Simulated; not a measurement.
Computed with DFT PBE, scalar-relativistic, plane waves, PAW. All cells share a 420 eV cutoff and Γ-centred k meshes spaced at most about 0.3 Å⁻¹ (about 0.25 or finer for metals, 2π included). No spin polarisation.

These are static total energies at zero pressure.

Two relaxed structures of In3B2As:

1.

```
CELL_PARAMETERS angstrom
3.70188 0.00000 0.00000
-1.85094 3.20592 0.00000
0.00000 0.00000 9.20646
ATOMIC_POSITIONS crystal
In 0.33333 0.66667 0.71052
In 0.66667 0.33333 0.28948
In 0.00000 0.00000 0.00000
B 0.33333 0.66667 0.14860
B 0.66667 0.33333 0.85140
As 0.00000 0.00000 0.50000
```

2.

```
CELL_PARAMETERS angstrom
5.11614 0.00000 0.00000
-2.55807 4.43071 0.00000
0.00000 0.00000 5.14354
ATOMIC_POSITIONS crystal
In 0.33333 0.66667 0.50000
In 0.66667 0.33333 0.50000
In 0.00000 0.00000 0.00000
B 0.33333 0.66667 0.00000
B 0.66667 0.33333 0.00000
As 0.00000 0.00000 0.50000
```

Problem. Which form is favoured at zero pressure, and by what margin per atom?

Solution. Cell 1 is lower, by 0.33 eV/atom. Cell 1 has space group P-3m1 (No. 164), 18.2 Å³/atom and no gap on its mesh; cell 2 has space group P6/mmm (No. 191), 19.4 Å³/atom and no gap. Counting As or B atoms around In (for each partner element, those within 1.25 times its shortest distance or 1.15 times the sum of covalent radii, where it is the nearest in units of that sum or under 1.3; a slash parts the counts of unlike sites), cell 1 has In 6 and cell 2 has In 2/5. The denser one is the lower, and pressure would at first widen the difference. Even the lower one lies +0.76 eV/atom against the reference forms of the elements (uncorrected), so neither is stable at this level. In cell 1, In on a site of symmetry 3m is surrounded by 3 B at 2.50 Å and 3 As at 2.89 Å; B has 6 In at 2.50–2.54 Å; As has 6 In at 2.89 Å; 1 more site not described. In cell 2, In on a site of symmetry -6m2 has 2 B at 2.57 Å, 3 In at 2.95 Å and 3 As at 2.95 Å; B is surrounded by 2 In at 2.57 Å, 3 B at 2.95 Å and 3 In at 2.95 Å; around As lie 2 In at 2.57 Å and 6 In at 2.95 Å; 1 more site not described. Both come from invented guesses.

Cells relaxed within their symmetry can be saddle points.

The preference for cell 1 probably comes from its alternating stacking, in which indium layers separate the boron and arsenic layers and the short contacts are all between unlike atoms. Cell 2 instead puts In next to In at 2.95 Å, closer than in indium metal, while its B–B contacts of the same length are far too long for normal covalent bonds. It thus pays for crowded indium without gaining a boron network.

Even in cell 1 the In–B and In–As distances are long for two-centre bonds, which suggests delocalised, electron-poor bonding. Indium and boron supply too few electrons to fill octets on both B and As, in keeping with the missing gap. The positive energy against the elements fits the known reluctance of indium and boron to combine: boron gives up its strong B–B framework for weak contacts with a large, soft metal atom. Since InAs is a stable compound, separation into InAs, indium and boron should be more favourable still, so the ordering ranks only two unfavourable arrangements.
